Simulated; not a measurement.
AlBP2 as one 4-atom ordering (P-4m2) on the zincblende lattice, relaxed with r2SCAN, was run in a plane-wave code under altered settings. All numbers are computed, without spin polarisation but where a row says otherwise.

```yaml
crystal:
  lattice:
    - [3.49211, 0.00000, 0.00000]
    - [0.00000, 3.49211, 0.00000]
    - [0.00000, 0.00000, 5.21358]
  atoms:
    - { symbol: B, position: [0.00000, 0.00000, 0.00000] }
    - { symbol: P, position: [0.00000, 0.50000, 0.20914] }
    - { symbol: Al, position: [0.50000, 0.50000, 0.50000] }
    - { symbol: P, position: [0.50000, 0.00000, 0.79086] }
```

The base run's other keys:
```yaml
kpoints:
  mp_grid: { grid: [4, 4, 2] }
hamiltonian:
  xc: hse06
scf:
  occupations: { method: fixed }
  n_extra_bands: 5
```

It takes 13 iterations with 1253 plane waves at 420 eV and 12 k points, and leaves a mean stress of -0.39 GPa. The gap over this mesh is 1.534 eV. It ran on 4 threads of Arm Neoverse N1, on a shared host.

Outcomes, with energy and stress as changes against the base:
```csv
setting,outcome,ΔF (meV/atom),Δ mean stress (GPa),gap on the mesh (eV),iterations,wall time
"PBE hybrid, exx coeff 0.35, unscreened",converged,–,-0.9,2.852,17,11 s
"PBE hybrid, exx coeff 0.15, omega 0.5 1/Å",converged,–,+1.2,0.968,11,9.7 s
basis.ecutwfc: 900,converged,-0.9,0.0,1.535,13,51 s
```
A dash marks a value that wasn't obtained or can't be compared. Stress is positive in compression. The base took 9.4 s. The base's mesh is coarse for a hybrid, so its own values aren't converged.

- PBE hybrid, exx coeff 0.35, unscreened. That is 35 % exact exchange, at all ranges, against HSE06's 25 % screened at 0.208 1/Å. The mean stress moves by -0.9 GPa and the gap on the mesh by +1.317 eV (to 2.852). Totals of different functionals aren't comparable.
- PBE hybrid, exx coeff 0.15, omega 0.5 1/Å. That is 15 % exact exchange, screened with ω = 0.5 1/Å, against HSE06's 25 % screened at 0.208 1/Å. The mean stress moves by +1.2 GPa and the gap on the mesh by -0.567 eV (to 0.968). Totals of different functionals aren't comparable.

Within 1 meV an atom, 0.1 GPa and 0.005 eV of the base stay: basis.ecutwfc: 900.

The stress of a hybrid is loosely converged in these runs.

The meshes of the hybrids are coarse, so their gaps aren't converged to the digits shown.
